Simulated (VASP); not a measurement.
A run of VASP 6.6.1:

INCAR

```
PREC     = Accurate       # precision mode
ENCUT    = 520            # plane-wave cutoff, eV
EDIFF    = 1E-6           # SCF threshold, eV
ISMEAR   = 0              # smearing method
SIGMA    = 0.03           # smearing width, eV
LREAL    = False          # projectors in reciprocal space
LASPH    = True           # aspherical terms in the spheres
NELM     = 120            # most SCF steps
ALGO     = Normal         # electronic algorithm
ISIF     = 2              # what is computed and relaxed
LWAVE    = False          # write WAVECAR
LCHARG   = False          # write CHGCAR
LDIPOL   = True         
IDIPOL   = 3            
DIPOL    = 0.5 0.5 0.500
GGA      = PE             # functional
IVDW     = 12             # dispersion correction
IBRION   = 2              # ionic algorithm
NSW      = 90             # ionic steps
EDIFFG   = -0.01          # ionic threshold
KPAR     = 4
```

Contents of KPOINTS:

```
Automatic mesh
0
Gamma
  6 6 1
```

The input POSCAR:

```
PbS
1.0
    4.1956604700      0.0000000000      0.0000000000
    0.0000000000      4.1956604700      0.0000000000
    0.0000000000      0.0000000000     28.8339000000
Pb S
6 6
Direct
    0.0000000000      0.0000000000      0.2427698000
    0.5000000000      0.5000000000      0.3456618800
    0.0000000000      0.0000000000      0.4485539600
    0.5000000000      0.5000000000      0.5514460400
    0.0000000000      0.0000000000      0.6543381200
    0.5000000000      0.5000000000      0.7572302000
    0.5000000000      0.5000000000      0.2427698000
    0.0000000000      0.0000000000      0.3456618800
    0.5000000000      0.5000000000      0.4485539600
    0.0000000000      0.0000000000      0.5514460400
    0.5000000000      0.5000000000      0.6543381200
    0.0000000000      0.0000000000      0.7572302000
```

Potentials or basis: VASP PAW PBE potentials, release 64 (Pb_d, S).

Run with:

```bash
$ cat potpaw_PBE.64/Pb_d/POTCAR potpaw_PBE.64/S/POTCAR > POTCAR
$ mpirun -np 4 vasp_std > vasp.out
```

Hardware: 4 MPI ranks on Intel(R) Xeon(R) Platinum 8488C (Sapphire Rapids), with other jobs on the host.

Q: Estimate the wall time of this run.

A: It took 20 min on 4 MPI ranks on Intel(R) Xeon(R) Platinum 8488C (Sapphire Rapids) (shared host), peak memory 0.73 GiB a rank. Counts: scf iterations 138, k points 10, ion steps 12.
